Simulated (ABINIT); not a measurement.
An input for ABINIT 10.8.3 (patched build) (TbS):

run.abi

```
# Pseudopotentials
pp_dirpath "./"
pseudos "Tb.GGA_PBE-JTH.xml, S.GGA_PBE-JTH.xml"

# Structure
acell 6.2797664781 6.2797664781 12.5595329562
rprim
     1.0000000000     0.0000000000     0.0000000000
     0.0000000000     1.0000000000     0.0000000000
     0.0000000000     0.0000000000     1.0000000000
ntypat 2
znucl 65 16
natom 4
typat 1 1 2 2
xred
     0.0000000000     0.0000000000     0.0000000000
     0.0000000000     0.0000000000     0.5000000000
     0.5000000000     0.5000000000     0.2500000000
     0.5000000000     0.5000000000     0.7500000000

# Plane-wave basis
ecut 20.0
pawecutdg 40.0
pawxcdev 0

# k points
kptopt 1
ngkpt 4 4 2
nshiftk 1
shiftk 0.0 0.0 0.0

# Exchange and correlation
ixc -116133

# Bands and occupations
nband 36
occopt 7
tsmear 0.05 eV

# Spin
nsppol 2
spinat
     0.0000000000     0.0000000000     6.0000000000
     0.0000000000     0.0000000000    -6.0000000000
     0.0000000000     0.0000000000     0.0000000000
     0.0000000000     0.0000000000     0.0000000000

# DFT+U
usepawu 1
lpawu 3 -1
upawu 8.0 0.0 eV
jpawu 0.0 0.0 eV

# SCF cycle
nstep 100
tolvrs 1.0e-9

# Output
iomode 3
prtwf 0
prteig 0
prtebands 0
enunit 1
prtden 1
prtvha 1
prtvclmb 1
prtpot 1
```

Potentials or basis: JTH PAW PBE v2.0.

Command:

```sh
$ abinit run.abi > log 2>&1
```

How does this run end?

The run stopped without a result. It printed:

run.abo:

```text
.Version 10.8.3 of ABINIT
 Magnetic group, Shubnikov type IV
 Fedorov space group P4/m m m (#123)
 Magnetic Bravais lattice tP_c (primitive tetrag., c-magnetic, #23)
================================================================================
 Values of the parameters that define the memory need of the present run
     intxc =       0    ionmov =       0      iscf =      17    lmnmax =      32
     lnmax =       8     mgfft =      54  mpssoang =       4    mqgrid =    3576
     natom =       4  nloc_mem =       2    nspden =       2   nspinor =       1
    nsppol =       2      nsym =      32    n1xccc =       1    ntypat =       2
[... 120 lines left out ...]

--- !BeginCycle
iteration_state: {dtset: 1, }
solver: {iscf: 17, nstep: 100, nline: 4, wfoptalg: 10, }
tolerances: {tolvrs: 1.00E-09, }
...

     iter   Etot(hartree)      deltaE(h)  residm     nres2   difmagsph maxmagsph

--- !ERROR
message: |
    dhpev returned info!=0
...
```

The PBEsol+U single point behind this (4 atoms in its input) lasted 3.6 s of wall time on one thread of Arm Neoverse V2. The host was shared with other jobs.
